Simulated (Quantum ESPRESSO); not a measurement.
Runs of Quantum ESPRESSO 7.5 on FeIrO. It takes space group P-6m2 (No. 187, hexagonal). The conventional cell has a = 3.584 Å, b = 3.584 Å, c = 3.078 Å, α = 90.00°, β = 90.00°, γ = 120.00°. Fe (site symmetry -6m2) is surrounded by 3 Ir at 2.07 Å. Ir (site symmetry -6m2) is surrounded by 3 Fe at 2.07 Å. O (site symmetry -6m2) is surrounded by 6 Ir at 2.58 Å and 6 Fe at 2.58 Å. The cell was built by a generator and needn't be a form met in nature.

| cell | gap on the mesh (eV) | pressure (GPa) | moment (μB) |
| --- | --- | --- | --- |
| relaxed to 15 GPa | none | 14.8 | (a) |
| relaxed | none | -0.2 | 2.40 |
| relaxed to 3 GPa | none | 2.8 | 2.27 |
| relaxed to 8 GPa | none | 7.8 | 2.06 |

Alike in all rows: task phonons; level LDA; potentials or basis GBRV 1.5 LDA; spin collinear, ferromagnetic start; k mesh 4 × 4 × 4, shifted; cutoff (eV) 762; smearing fermi-dirac 0.05 eV; the mesh is coarse, so values aren't converged.

Problem. Fill in the values left out.

Solution. (a) 1.81.

Caveats: all runs use coarse meshes; the mesh is thin for the phonons of a metal; some modes are imaginary; a cell with one magnetic atom can't hold antiferromagnetic order, which such compounds often take; semilocal functionals often make such compounds metallic where correlation or magnetic order opens a gap, which also shifts bond lengths; the cell is more than 3 GPa from zero pressure, which shifts response properties (some runs).

A k mesh can miss the band edges, and the runs leave out spin-orbit coupling on Ir.

A gap of «none» marks a metal or a gap under the smearing width.

Cost: 4 timed runs behind this (LDA phonon) needed 4.2 to 5 min of wall time each, on 4 MPI ranks of Arm Neoverse V2. The hosts were shared with other jobs, which can slow a run.
